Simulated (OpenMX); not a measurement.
# HfIn4SiO6 (C2/m) in OpenMX: reference runs

How does HfIn4SiO6 come out in PBE? The cell is run as given.

Program: OpenMX 3.8.5. These are calculated values, not measurements. Logs are shortened: lines on timing, memory, paths and dates and some standing lists are left out, and cuts for length are marked.

### 1 The structure

The structure is monoclinic, space group C2/m (No. 12). Conventional cell: a = 4.828 Å, b = 16.259 Å, c = 4.833 Å, α = 90.00°, β = 101.89°, γ = 90.00°. Around Hf (site symmetry 2/m) lie 6 O at 2.03 to 2.13 Å. In (site symmetry 2) is surrounded by 2 O at 2.31 Å. In (site symmetry 2) is surrounded by 2 O at 2.30 Å. Si (site symmetry 2/m) has 6 O at 1.72 to 1.89 Å as nearest neighbours. Around O (site symmetry m) lie 1 Si at 1.72 Å. O (site symmetry 1) is surrounded by 1 Si at 1.89 Å and 1 Hf at 2.13 Å.

The cell was built by a generator and needn't be a form met in nature.

### 2 Single point, PBE

Contents of HfIn4SiO6.dat:

```
System.CurrrentDirectory             ./
System.Name                          HfIn4SiO6
DATA.PATH                            ./DFT_DATA13
level.of.stdout                      1
level.of.fileout                     1
Species.Number                       4
<Definition.of.Atomic.Species
  Hf  Hf7.0-s3p2d2f1         Hf_PBE13
  In  In7.0-s3p2d2           In_PBE13
  Si  Si7.0-s2p2d1           Si_PBE13
  O   O6.0-s2p2d1            O_PBE13
Definition.of.Atomic.Species>

Atoms.Number                         12
Atoms.SpeciesAndCoordinates.Unit     FRAC
<Atoms.SpeciesAndCoordinates
    1  Hf    0.0000000000    0.0000000000    0.0000000000   6.000  6.000
    2  In    0.6632100000    0.3367900000    0.0000000000   6.500  6.500
    3  In    0.1619700000    0.8380300000    0.5000000000   6.500  6.500
    4  In    0.3367900000    0.6632100000    0.0000000000   6.500  6.500
    5  In    0.8380300000    0.1619700000    0.5000000000   6.500  6.500
    6  Si    0.5000000000    0.5000000000    0.5000000000   2.000  2.000
    7  O     0.7303300000    0.7303300000    0.2705100000   3.000  3.000
    8  O     0.2696700000    0.2696700000    0.7294900000   3.000  3.000
    9  O     0.1957500000    0.3569500000    0.2760900000   3.000  3.000
   10  O     0.6430500000    0.8042500000    0.7239100000   3.000  3.000
   11  O     0.8042500000    0.6430500000    0.7239100000   3.000  3.000
   12  O     0.3569500000    0.1957500000    0.2760900000   3.000  3.000
Atoms.SpeciesAndCoordinates>

Atoms.UnitVectors.Unit               Ang
<Atoms.UnitVectors
     2.4141800000   -8.1294700000   -0.0036100000
     2.4141800000    8.1294700000   -0.0036100000
    -0.9887200000    0.0000000000    4.7307200000
Atoms.UnitVectors>

scf.XcType                           GGA-PBE
scf.SpinPolarization                 off
scf.ElectronicTemperature            580.226
scf.energycutoff                     500.0
scf.maxIter                          100
scf.EigenvalueSolver                 band
scf.Kgrid                            7 7 7
scf.Mixing.Type                      rmm-diisk
scf.Init.Mixing.Weight               0.05
scf.Min.Mixing.Weight                0.001
scf.Max.Mixing.Weight                0.3
scf.Mixing.History                   25
scf.Mixing.StartPulay                8
scf.criterion                        1.0e-8
scf.stress.tensor                    on
MD.Type                              nomd
```

Potentials or basis: OpenMX 2013 PBE set, Hf7.0-s3p2d2f1, In7.0-s3p2d2, Si7.0-s2p2d1, O6.0-s2p2d1, grid cutoff 500 Ry.

Launch:

```bash
> openmx HfIn4SiO6.dat -nt 1 > HfIn4SiO6.std
```

HfIn4SiO6.out:

```text
Required cutoff energy (Ryd) for 3D-grids = 500.0000
      Used cutoff energy (Ryd) for 3D-grids = 483.3394, 483.3394, 506.1509
  Num. of grids of a-, b-, and c-axes = 60, 60, 64

  Num.Grid1.    60
  Num.Grid2.    60
  Num.Grid3.    64

  Cell_Volume =   1252.708080076310 (Bohr^3)
  GridVol     =      0.005437101042 (Bohr^3)
  Cell vectors (bohr) of the grid cell (gtv)
    gtv_a =  0.076035644785, -0.256041178873, -0.000113698514
    gtv_b =  0.076035644785,  0.256041178873, -0.000113698514
    gtv_c = -0.029193904366,  0.000000000000,  0.139683820761
    |gtv_a| =  0.267092713274
    |gtv_b| =  0.267092713274
    |gtv_c| =  0.142701975580

***********************************************************

***********************************************************
                  SCF history at MD= 1
***********************************************************

   SCF=   1  NormRD=  1.000000000000  Uele= -68.009408777818
   SCF=   2  NormRD=  4.845805971312  Uele= -67.423663670924
   SCF=   3  NormRD=  4.818887075508  Uele= -67.406504482835
   SCF=   4  NormRD=  2.411171702895  Uele= -65.920267801880
   SCF=   5  NormRD=  1.154197379208  Uele= -65.103648651136
   SCF=   6  NormRD=  0.818667892537  Uele= -64.956395121872
   SCF=   7  NormRD=  0.572676469427  Uele= -65.006700536007
   SCF=   8  NormRD=  0.401529403922  Uele= -65.033226118604
   SCF=   9  NormRD=  0.021077756694  Uele= -65.059902006903
   SCF=  10  NormRD=  0.029618148002  Uele= -65.078939400964
   SCF=  11  NormRD=  0.005311301784  Uele= -65.058589622953
   SCF=  12  NormRD=  0.001489785008  Uele= -65.056977083918
   SCF=  13  NormRD=  0.001227998903  Uele= -65.056774699829
   SCF=  14  NormRD=  0.000210852033  Uele= -65.056562741732
   SCF=  15  NormRD=  0.000111168470  Uele= -65.056385313353
   SCF=  16  NormRD=  0.000018853608  Uele= -65.056512483848
   SCF=  17  NormRD=  0.000003597266  Uele= -65.056497832799
   SCF=  18  NormRD=  0.000001403837  Uele= -65.056497409538
   SCF=  19  NormRD=  0.000000279090  Uele= -65.056497846440
   SCF=  20  NormRD=  0.000000032887  Uele= -65.056498023002
   SCF=  21  NormRD=  0.000000007485  Uele= -65.056498020376

***********************************************************
        Total energy (Hartree) at MD = 1
***********************************************************

  Uele.        -65.056498020376

  Ukin.        267.239350177109
  UH0.       -5014.430830059825
  UH1.           0.259246732009
  Una.        -245.444877545722
  Unl.         -10.646763320932
  Uxc0.        -36.095343313403
  Uxc1.        -36.095343313403
  Ucore.      4689.400491538684
  Uhub.          0.000000000000
  Ucs.           0.000000000000
  Uzs.           0.000000000000
  Uzo.           0.000000000000
  Uef.           0.000000000000
  UvdW           0.000000000000
  Utot.       -385.814069105482

  Note:
[... 19 lines left out ...]
  (see also PRB 72, 045121(2005) for the energy contributions)

  Chemical potential (Hartree)      -0.166902354154

***********************************************************
           Eigenvalues (Hartree) of SCF KS-eq.
***********************************************************

   Chemical Potential (Hatree) =  -0.16690235415409
   Number of States            = 104.00000000000004
   Eigenvalues
              Up-spin           Down-spin

   kloop=0
   k1=  -0.42857 k2=  -0.42857 k3=  -0.42857

    1   -2.46118697577832  -2.46118697577832
    2   -1.30869339537833  -1.30869339537833
    3   -1.30615485953491  -1.30615485953491
    4   -1.30513352452774  -1.30513352452774
    5   -0.90120420076894  -0.90120420076894
    6   -0.86594138120572  -0.86594138120572
[... 51 lines left out ...]
   58   -0.01590432425432  -0.01590432425432
   59   -0.01028035684305  -0.01028035684305
   [... 134 higher levels ...]

   kloop=1
   k1=  -0.42857 k2=  -0.42857 k3=  -0.28571

    1   -2.46118326214029  -2.46118326214029
    2   -1.30871298724159  -1.30871298724159
    3   -1.30607761036528  -1.30607761036528
    4   -1.30510572802561  -1.30510572802561
    5   -0.90811060381320  -0.90811060381320
    6   -0.86069534091300  -0.86069534091300
[... 51 lines left out ...]
   58   -0.01712797201397  -0.01712797201397
   59   -0.00780544606683  -0.00780544606683
   [... 134 higher levels ...]

   [... 169 further k-points ...]

   kloop=171
   k1=   0.00000 k2=  -0.00000 k3=   0.00000

    1   -2.46118366809661  -2.46118366809661
    2   -1.30874038520467  -1.30874038520467
    3   -1.30598907207986  -1.30598907207986
    4   -1.30497048085911  -1.30497048085911
    5   -0.91593212504047  -0.91593212504047
    6   -0.85783809408766  -0.85783809408766
[... 51 lines left out ...]
   58   -0.01001406071674  -0.01001406071674
   59   -0.00223251077163  -0.00223251077163
   [... 134 higher levels ...]

***********************************************************
                   Mulliken populations
***********************************************************

  Total spin moment (muB)   0.000000000

                    Up spin      Down spin     Sum           Diff
      1   Hf      5.802372448  5.802372448  11.604744896   0.000000000
      2   In      6.375122124  6.375122124  12.750244247   0.000000000
      3   In      6.375711910  6.375711910  12.751423820   0.000000000
      4   In      6.375122124  6.375122124  12.750244247   0.000000000
      5   In      6.375711910  6.375711910  12.751423821   0.000000000
      6   Si      1.344415910  1.344415910   2.688831820   0.000000000
      7    O      3.225489117  3.225489117   6.450978234   0.000000000
      8    O      3.225489117  3.225489117   6.450978234   0.000000000
      9    O      3.225141334  3.225141334   6.450282669   0.000000000
     10    O      3.225141336  3.225141336   6.450282672   0.000000000
     11    O      3.225141334  3.225141334   6.450282668   0.000000000
     12    O      3.225141336  3.225141336   6.450282672   0.000000000

 Sum of MulP: up   =    52.00000 down          =    52.00000
              total=   104.00000 ideal(neutral)=   104.00000

  Decomposed Mulliken populations

    1   Hf          Up spin      Down spin     Sum           Diff
            multiple
  s           0    1.001230050  1.001230050   2.002460100   0.000000000
   sum over m      1.001230050  1.001230050   2.002460100   0.000000000
  s           1    0.198235970  0.198235970   0.396471939   0.000000000
   sum over m      0.198235970  0.198235970   0.396471939   0.000000000
  s           2    0.022878301  0.022878301   0.045756602   0.000000000
   sum over m      0.022878301  0.022878301   0.045756602   0.000000000
   sum over m+mul  1.222344321  1.222344321   2.444688642   0.000000000
  px          0    0.994802444  0.994802444   1.989604888   0.000000000
  py          0    0.999002543  0.999002543   1.998005086   0.000000000
  pz          0    0.995311693  0.995311693   1.990623386   0.000000000
   sum over m      2.989116680  2.989116680   5.978233360   0.000000000
  px          1    0.109229457  0.109229457   0.218458913   0.000000000
  py          1    0.094333090  0.094333090   0.188666179   0.000000000
  pz          1    0.112329708  0.112329708   0.224659415   0.000000000
   sum over m      0.315892254  0.315892254   0.631784508   0.000000000
   sum over m+mul  3.305008934  3.305008934   6.610017868   0.000000000
  d3z^2-r^2   0    0.168561034  0.168561034   0.337122069   0.000000000
  dx^2-y^2    0    0.152902637  0.152902637   0.305805274   0.000000000
  dxy         0    0.201249822  0.201249822   0.402499643   0.000000000
  dxz         0    0.218318667  0.218318667   0.436637334   0.000000000
  dyz         0    0.213989009  0.213989009   0.427978019   0.000000000
   sum over m      0.955021169  0.955021169   1.910042338   0.000000000
  d3z^2-r^2   1   -0.003929566 -0.003929566  -0.007859132   0.000000000
  dx^2-y^2    1   -0.002904826 -0.002904826  -0.005809653   0.000000000
  dxy         1    0.002752538  0.002752538   0.005505076   0.000000000
  dxz         1    0.017368692  0.017368692   0.034737383   0.000000000
  dyz         1    0.007504129  0.007504129   0.015008257   0.000000000
   sum over m      0.020790965  0.020790965   0.041581931   0.000000000
   sum over m+mul  0.975812134  0.975812134   1.951624269   0.000000000
  f5z^2-3r^2  0    0.035457417  0.035457417   0.070914834   0.000000000
  f5xz^2-xr^2 0    0.055608767  0.055608767   0.111217533   0.000000000
  f5yz^2-yr^2 0    0.031866957  0.031866957   0.063733915   0.000000000
  fzx^2-zy^2  0    0.046250799  0.046250799   0.092501599   0.000000000
  fxyz        0    0.063397638  0.063397638   0.126795275   0.000000000
  fx^3-3*xy^2 0    0.030334482  0.030334482   0.060668964   0.000000000
  f3yx^2-y^3  0    0.036290999  0.036290999   0.072581998   0.000000000
   sum over m      0.299207059  0.299207059   0.598414118   0.000000000
   sum over m+mul  0.299207059  0.299207059   0.598414118   0.000000000

    2   In          Up spin      Down spin     Sum           Diff
            multiple
  s           0    0.753131459  0.753131459   1.506262917   0.000000000
   sum over m      0.753131459  0.753131459   1.506262917   0.000000000
  s           1    0.001896684  0.001896684   0.003793368   0.000000000
   sum over m      0.001896684  0.001896684   0.003793368   0.000000000
  s           2   -0.000611223 -0.000611223  -0.001222445   0.000000000
   sum over m     -0.000611223 -0.000611223  -0.001222445   0.000000000
   sum over m+mul  0.754416920  0.754416920   1.508833840   0.000000000
  px          0    0.183997361  0.183997361   0.367994723   0.000000000
  py          0    0.162772729  0.162772729   0.325545458   0.000000000
  pz          0    0.197311763  0.197311763   0.394623526   0.000000000
   sum over m      0.544081853  0.544081853   1.088163706   0.000000000
  px          1   -0.011084713 -0.011084713  -0.022169426   0.000000000
[... 268 lines left out ...]
   sum over m      2.339491011  2.339491011   4.678982022   0.000000000
  px          1    0.001014622  0.001014622   0.002029245   0.000000000
  py          1    0.003310797  0.003310797   0.006621593   0.000000000
  pz          1    0.001094705  0.001094705   0.002189411   0.000000000
   sum over m      0.005420124  0.005420124   0.010840249   0.000000000
   sum over m+mul  2.344911135  2.344911135   4.689822271   0.000000000
  d3z^2-r^2   0   -0.000169957 -0.000169957  -0.000339914   0.000000000
  dx^2-y^2    0    0.000175676  0.000175676   0.000351352   0.000000000
  dxy         0    0.000364895  0.000364895   0.000729790   0.000000000
  dxz         0    0.000042062  0.000042062   0.000084123   0.000000000
  dyz         0    0.000512382  0.000512382   0.001024764   0.000000000
   sum over m      0.000925058  0.000925058   0.001850116   0.000000000
   sum over m+mul  0.000925058  0.000925058   0.001850116   0.000000000

***********************************************************
       xyz-coordinates (Ang) and forces (Hartree/Bohr)
***********************************************************

<coordinates.forces
  12
    1    Hf     0.00000   0.00000   0.00000   0.000000000236 -0.000000000020 -0.000000000041
    2    In     2.41418  -2.65362  -0.00361   0.000000002850 -0.007169259678  0.000000001999
    3    In     1.91982   5.49601   2.36175   0.000000002644 -0.001721797761  0.000000004539
    4    In     2.41418   2.65362  -0.00361  -0.000000002889  0.007169259694 -0.000000001955
    5    In     1.91982  -5.49601   2.36175  -0.000000002690  0.001721797776 -0.000000004522
    6    Si     1.91982   0.00000   2.36175   0.000000000185 -0.000000000013 -0.000000000024
    7     O     3.25884  -0.00000   1.27443   0.010993994949 -0.000000001057 -0.009550046531
    8     O     0.58080   0.00000   3.44907  -0.010993995149  0.000000001062  0.009550046554
    9     O     1.06134   1.31047   1.30411  -0.002447412693 -0.002342275474 -0.003398744840
   10     O     2.77830   1.31047   3.41939   0.002447407094 -0.002342278680  0.003398745180
   11     O     2.77830  -1.31047   3.41939   0.002447412629  0.002342275448  0.003398744835
   12     O     1.06134  -1.31047   1.30411  -0.002447407166  0.002342278693 -0.003398745195
coordinates.forces>

***********************************************************
       Fractional coordinates of the final structure
***********************************************************

     1     Hf     0.00000000000000   0.00000000000000   0.00000000000000
     2     In     0.66321000000000   0.33679000000000   0.00000000000000
     3     In     0.16197000000000   0.83803000000000   0.50000000000000
     4     In     0.33679000000000   0.66321000000000  -0.00000000000000
     5     In     0.83803000000000   0.16197000000000   0.50000000000000
     6     Si     0.50000000000000   0.50000000000000   0.50000000000000
     7      O     0.73033000000000   0.73033000000000   0.27051000000000
     8      O     0.26967000000000   0.26967000000000   0.72949000000000
     9      O     0.19575000000000   0.35695000000000   0.27609000000000
    10      O     0.64305000000000   0.80425000000000   0.72391000000000
    11      O     0.80425000000000   0.64305000000000   0.72391000000000
    12      O     0.35695000000000   0.19575000000000   0.27609000000000
```

Run time: 21 min. Hardware: 1 thread of AMD EPYC 7R43 (Zen 3), shared host; peak memory 1.8 GiB.

Results:

```
Free energy            : -10498.5437 eV
Pressure               : 0.6 GPa
Largest force          : 0.749 eV/Å
Band gap on the k mesh : none (metal or under the smearing width)
Mulliken charges       : Hf +0.40; In +0.25; Si +1.31; O -0.45 e
```

Forces on the atoms (eV/Å):
```
Hf   0.000  0.000  0.000
In   0.000 -0.369  0.000
In   0.000 -0.089  0.000
In   0.000  0.369  0.000
In   0.000  0.089  0.000
Si   0.000  0.000  0.000
O    0.565  0.000 -0.491
O   -0.565  0.000  0.491
O   -0.126 -0.120 -0.175
O    0.126 -0.120  0.175
O    0.126  0.120  0.175
O   -0.126  0.120 -0.175
```

Caveat: Mulliken charges move with the basis; the basis of atomic orbitals isn't converged, which shifts pressures, moduli and gaps.
